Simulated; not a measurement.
Structure optimisation: ytterbium, A15

Computed with DFT, LDA (PW92), plane waves (420 eV) with PAW, scalar-relativistic. The PAW files were generated under PBE, with cores re-solved for the functional.

k-point mesh 4×4×4, Fermi-Dirac smearing 0.1 eV, no spin polarisation. Cell and atoms relax.

Starting structure:

```xyz
8
Lattice="6.9122 0.0000 0.0000 0.0000 6.9122 0.0000 0.0000 0.0000 6.9122" Properties=species:S:1:pos:R:3 pbc="T T T"
Yb    0.0000    0.0000    0.0000
Yb    3.4561    3.4561    3.4561
Yb    1.7280    0.0000    3.4561
Yb    5.1841    0.0000    3.4561
Yb    3.4561    1.7280    0.0000
Yb    3.4561    5.1841    0.0000
Yb    0.0000    3.4561    1.7280
Yb    0.0000    3.4561    5.1841
```

**Question.** What cell does the relaxation end in?

**Answer.** Pm-3n with a = 6.221 Å; 30.10 Å³ per atom against 41.28 at the start (-27.1 %).

**Question.** How much energy does the relaxation gain?

**Answer.** 185.2 meV per atom.

Path of the relaxation (the plane waves are chosen anew near the end, which can shift the energy a little):

| step | E − E(final) (meV/atom) | V (Å³/atom) | P (GPa) | max force (eV/Å) |
| --- | --- | --- | --- | --- |
| 0 | 185.17 | 41.281 | -4.19 | 0.000 |
| 1 | 65.77 | 36.176 | -3.04 | 0.000 |
| 2 | 0.20 | 30.924 | -0.51 | 0.000 |
| 3 | -1.31 | 30.049 | 0.13 | 0.000 |
| 4 | -1.29 | 30.222 | 0.00 | 0.000 |
| 5 | 0.04 | 30.222 | -0.09 | 0.000 |
| 6 | -0.03 | 30.102 | 0.00 | 0.000 |
| 7 | 0.00 | 30.102 | 0.00 | 0.000 |

Cost: the run behind this (8 atoms in its input) took 1.7 min (wall time) on 2 threads (processor not recorded). The program was a development build.
